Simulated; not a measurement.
The calculation used an electronic-structure code, DFT PBE, scalar-relativistic, plane waves, PAW. Settings: cutoff 420 eV, Γ-centred meshes spaced at most about 0.3 Å⁻¹, and about 0.25 Å⁻¹ or finer for metals (2π included), Gaussian smearing. No spin polarisation.

All energies are static (0 K, no zero-point motion).

Two forms of Te3Pt2Se were relaxed alike.

A.

```cif
data_structure
_symmetry_space_group_name_H-M 'R-3m:H'
_symmetry_Int_Tables_number 166
_cell_length_a 7.4156
_cell_length_b 7.4156
_cell_length_c 11.7762
_cell_angle_alpha 90.000
_cell_angle_beta 90.000
_cell_angle_gamma 120.000
_cell_volume 560.82
loop_
_atom_site_label
_atom_site_type_symbol
_atom_site_symmetry_multiplicity
_atom_site_Wyckoff_symbol
_atom_site_fract_x
_atom_site_fract_y
_atom_site_fract_z
_atom_site_occupancy
Te1 Te 9 e 0.16667 0.33333 0.33333 1
Pt1 Pt 6 c 0.33333 0.66667 0.46469 1
Se1 Se 3 b 0.33333 0.66667 0.16667 1
```

B.

```cif
data_structure
_symmetry_space_group_name_H-M 'P4/mmm'
_symmetry_Int_Tables_number 123
_cell_length_a 3.4661
_cell_length_b 3.4661
_cell_length_c 10.8473
_cell_angle_alpha 90.000
_cell_angle_beta 90.000
_cell_angle_gamma 90.000
_cell_volume 130.32
loop_
_atom_site_label
_atom_site_type_symbol
_atom_site_symmetry_multiplicity
_atom_site_Wyckoff_symbol
_atom_site_fract_x
_atom_site_fract_y
_atom_site_fract_z
_atom_site_occupancy
Te1 Te 2 h 0.50000 0.50000 0.19082 1
Te2 Te 1 d 0.50000 0.50000 0.50000 1
Pt1 Pt 2 g 0.00000 0.00000 0.34446 1
Se1 Se 1 a 0.00000 0.00000 0.00000 1
```

Question: Which would you expect to be lower, and how large is the difference?

Answer: B is lower, by 287 meV/atom. A has space group R-3m (No. 166), 31.2 Å³/atom and no gap on its mesh; B has space group P4/mmm (No. 123), 21.7 Å³/atom and no gap. Counting Se or Te atoms around Pt (for each partner element, those within 1.25 times its shortest distance or 1.15 times the sum of covalent radii, where it is the nearest in units of that sum or under 1.3), A has Pt 3 and B has Pt 8. The denser one is the lower, and pressure would at first widen the difference. Even the lower one lies +0.24 eV/atom against the reference forms of the elements (uncorrected), so neither is stable at this level. In A, Te has 2 Pt at 2.64 Å and 2 Se at 2.90 Å; around Pt lie 3 Te at 2.64 Å and 1 Se at 3.51 Å; Se has 6 Te at 2.90 Å and 2 Pt at 3.51 Å. In B, Te on a site of symmetry 4mm has 4 Pt at 2.96 Å, 4 Se at 3.21 Å and 5 Te at 3.35–3.47 Å; Pt is surrounded by 8 Te at 2.96–2.98 Å, 5 Pt at 3.37–3.47 Å and 1 Se at 3.74 Å; Se is surrounded by 8 Te at 3.21 Å, 4 Se at 3.47 Å and 2 Pt at 3.74 Å; 1 more site not described. Both come from invented guesses.

These runs have no spin–orbit coupling, which can matter for Pt and Te. Cells relaxed within their symmetry can be saddle points.
